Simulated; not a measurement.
# WSe2: the band gap up the ladder of functionals

An exercise on one series of results from a longer session: the logs are not shown, and one member is left open.

The runs shown are made with an electronic-structure code. PAW datasets, plane waves. Note: simulated data, non-magnetic, for a generated structure that need not be the stable one.

## The structure to begin with

The cell was relaxed beforehand with r2SCAN+rVV10.

The sheet's in-plane cell has a = 3.301 Å, b = 3.301 Å (γ = 120.0°), and its outermost atoms lie 10.01 Å apart along the normal. Around W lie 6 Se at 2.53 Å; around Se lie 3 W at 2.53 Å.

As a file:

```
CELL_PARAMETERS angstrom
3.30089 0.00000 0.00000
-1.65044 2.85865 0.00000
0.00000 0.00000 44.81555
ATOMIC_POSITIONS crystal
W 0.33333 0.66667 0.23782
Se 0.66667 0.33333 0.27496
Se 0.66667 0.33333 0.20069
W 0.33333 0.66667 0.38696
Se 0.00000 0.00000 0.42410
Se 0.00000 0.00000 0.34983
```
Periodic in the plane only; c spans the vacuum.

Set-up of the first run:

input.yaml

```yaml
crystal:
  lattice:
    - [3.3008854764, 0.0, 0.0]
    - [-1.6504427382, 2.8586506775, 0.0]
    - [0.0, 0.0, 44.8155508752]
  atoms:
    - { symbol: W, position: [0.3333333333, 0.6666666667, 0.2378210186] }
    - { symbol: Se, position: [0.6666666667, 0.3333333333, 0.2749551972] }
    - { symbol: Se, position: [0.6666666667, 0.3333333333, 0.2006851156] }
    - { symbol: W, position: [0.3333333333, 0.6666666667, 0.386962108] }
    - { symbol: Se, position: [0.0, 0.0, 0.4240980111] }
    - { symbol: Se, position: [0.0, 0.0, 0.3498279295] }
  periodic: [true, true, false]
kpoints:
  mp_grid: { grid: [12, 12, 1] }
  band_path:
    path:
      - [0, 0, 0]
      - [0.5, 0, 0]
      - [0.3333333333333, 0.3333333333333, 0]
      - [0, 0, 0]
    npoints: 10
hamiltonian:
  xc: pbe
scf:
  occupations: { method: fermi_dirac, width: 0.02 }
  n_extra_bands: 5
output:
  forces: true
  stress: true
  eigenvalues: true
```

Command:

```
$ dft run input.yaml --threads 2 --pin off --max-ram 29491MiB --backend cpu --events-out ev --progress --plain --runs-dir out
```

Steps of the session up to this table: PBE band path; r2SCAN at the same geometry; HSE06 at the same geometry; Single point with PBE+SOC; PBE0 at the same geometry; LDA; LC-ωPBE at the same geometry.

One of the session's tables, all rows but one given; the rest of the session is left out.

| level | gap (eV) |
| --- | --- |
| PBE | 1.50 |
| r2SCAN | 1.60 |
| HSE06 | ? |
| PBE+SOC | 1.27 |
| PBE0 | 2.65 |
| LDA | 1.43 |
| LC-ωPBE | 5.81 |

**Question.** Estimate the row for HSE06.

The run gave: gap (eV): 1.99. In the column «gap (eV)» it lies between r2SCAN (1.60) and PBE0 (2.65).

Meshes: PBE 12×12×1, r2SCAN 12×12×1, HSE06 6×6×1, PBE+SOC 12×12×1, PBE0 6×6×1, LDA 12×12×1, LC-ωPBE 6×6×1.

In words: PBE+SOC gives the least gap, 1.27 eV, and LC-ωPBE the largest, 5.81 eV. PBE reaches 76 % of the HSE06 value, and r2SCAN 81 %. PBE0 lies 0.66 eV above HSE06, which differs from it by screening the long-range exchange.

Limits of these values: Warnings in the runs' records: stress scf threshold loose, stress exchange threshold loose, xc potential rough in thin density.

Time and hardware: 7 timed runs behind this (inputs of 6 atoms) needed 9 to 95 s of wall time each (median 32 s), on 2 threads of AMD EPYC 7R13 (Zen 3), plus one NVIDIA H100 GPU for 4 of the runs. For example: LDA single point, 13 s on 2 threads; PBE band structure, 17 s on 2 threads; r2SCAN single point, 32 s on 2 threads; HSE06 single point, 69 s on one NVIDIA H100 GPU, with 2 threads; PBE0 single point, 95 s on one NVIDIA H100 GPU, with 2 threads; LC-wPBE single point, 95 s on one NVIDIA H100 GPU, with 2 threads. This isn't a like-for-like benchmark. The hosts were shared, and the program was a development build.
